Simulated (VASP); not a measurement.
Results of a VASP single-point calculation on Mg$_{2}$Sn (strained antifluorite)

POSCAR

```
Sn Mg
 1.0000000000000000
    -0.1278746673000000    3.3872580261000000    3.3872580261000000
     3.3872580261000000   -0.1278746673000000    3.3872580261000000
     3.3872580261000000    3.3872580261000000   -0.1278746673000000
 Sn  Mg
   1   2
Cartesian
 -0.0000000000000000 -0.0000000000000000 -0.0000000000000000
  1.6796598643213903  1.6796598643213903  1.6796598643213903
  4.9669815205786101  4.9669815205786110  4.9669815205786110
```

```yaml
gap_between_bands_v_and_c: "-0.22 eV (bands overlap: a metal)"
least_direct_gap: 1.28 eV
```

Band v is the last that the valence electrons fill when counted band by band, and c is the next. Levels in eV from the top of v:

```json
{"point": "Γ", "v−1": "-0.27", "v": "0.00", "c": "1.28", "c+1": "1.94"}
{"point": "X", "v−1": "-2.43", "v": "-2.10", "c": "-0.22", "c+1": "0.43"}
{"point": "K", "v−1": "-3.59", "v": "-2.09", "c": "0.23", "c+1": "3.04"}
{"point": "L", "v−1": "-1.20", "v": "-1.20", "c": "0.32", "c+1": "1.99"}
{"point": "W", "v−1": "-3.88", "v": "-2.80", "c": "2.53", "c+1": "2.77"}
```

Question: Which of these levels of theory gave these results?
A. LDA
B. HSE06
C. PBEsol
D. r²SCAN
E. PBE
F. PBE0
G. PBE with spin–orbit coupling

Answer: D.

The INCAR was:

```
LCHARG = .TRUE.
METAGGA = R2SCAN
ALGO = Normal
EDIFF = 1E-7
ISIF = 2
NSW = 0
ENCUT = 520
ISMEAR = -1
LELF = .TRUE.
NELM = 120
IBRION = -1
LWAVE = .FALSE.
NBANDS = 16
SIGMA = 0.02
LREAL = .FALSE.
LASPH = .TRUE.
PREC = Accurate
```

Timing: the r2SCAN single point behind this (3 atoms in its input) took 97 s on one MPI rank of Intel Xeon Platinum 8488C. Command: `mpirun -np 1 vasp_std`. The host was shared with other jobs.
